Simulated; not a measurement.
Computed with DFT PBE, scalar-relativistic, plane waves, PAW. Settings: cutoff 420 eV, Γ-centred meshes spaced at most about 0.3 Å⁻¹, and about 0.25 Å⁻¹ or finer for metals (2π included), Gaussian smearing. No spin polarisation.

Formation energies are uncorrected and refer to the elements' standard structures at the same level.

All energies are static (0 K, no zero-point motion). Only the structures computed here compete, so a lower one can exist.

A search for Si3Mo gave 10 distinct relaxed structures. Coordination counts Si atoms around Mo (those within 1.25 times the shortest such distance or 1.15 times the sum of covalent radii; a plus sign parts nearer from farther groups). Cells relaxed within their symmetry can be saddle points.

Problem. What is the best candidate for Si3Mo?

Solution. The one with space group Cmc2_1 (No. 36), reached from: a relaxed cell, shaken at random and relaxed again. It has a = 7.821 Å, b = 5.010 Å, c = 5.899 Å, 14.4 Å³/atom, no gap on the mesh. Around Si on a site of symmetry m lie 4 Si at 2.54–2.67 Å, 3 Mo at 2.55–2.70 Å, 2 Si at 2.82 Å and 4 Si at 3.12–3.27 Å; Si on a site of symmetry 1 has 3 Mo at 2.54–2.64 Å, 4 Si at 2.54–2.67 Å, 1 Si at 2.82 Å, 2 Si at 3.02 Å and 2 Si at 3.27–3.39 Å; Mo has 9 Si at 2.54–2.70 Å. Its energy over the elements is −0.07 eV/atom. It lies below the elements, which doesn't yet make it stable against other compounds or structures. An observed structure of this formula, if there is one, may be missing.

```cif
data_structure
_symmetry_space_group_name_H-M 'Cmc2_1'
_symmetry_Int_Tables_number 36
_cell_length_a 7.8207
_cell_length_b 5.0103
_cell_length_c 5.8985
_cell_angle_alpha 90.000
_cell_angle_beta 90.000
_cell_angle_gamma 90.000
_cell_volume 231.13
loop_
_atom_site_label
_atom_site_type_symbol
_atom_site_symmetry_multiplicity
_atom_site_Wyckoff_symbol
_atom_site_fract_x
_atom_site_fract_y
_atom_site_fract_z
_atom_site_occupancy
Si1 Si 4 a 0.50000 0.10093 0.87265 1
Si2 Si 8 b 0.21668 0.20979 0.68211 1
Mo1 Mo 4 a 0.50000 0.38681 0.51440 1
```

Problem. How much higher is the P4/mmm structure with 14.0 Å³/atom and coordination Mo 8+4 (reached from: Fe3Co type (P4/mmm))?

Solution. 300 meV/atom. It has no gap on its mesh.

Problem. How much higher is the I4/mmm structure with 13.8 Å³/atom and coordination Mo 12 (reached from: TiAl3 (D0_22) type (I4/mmm))?

Solution. 0.32 eV/atom. It has the TiAl3 (D0_22) type. It has no gap on its mesh.
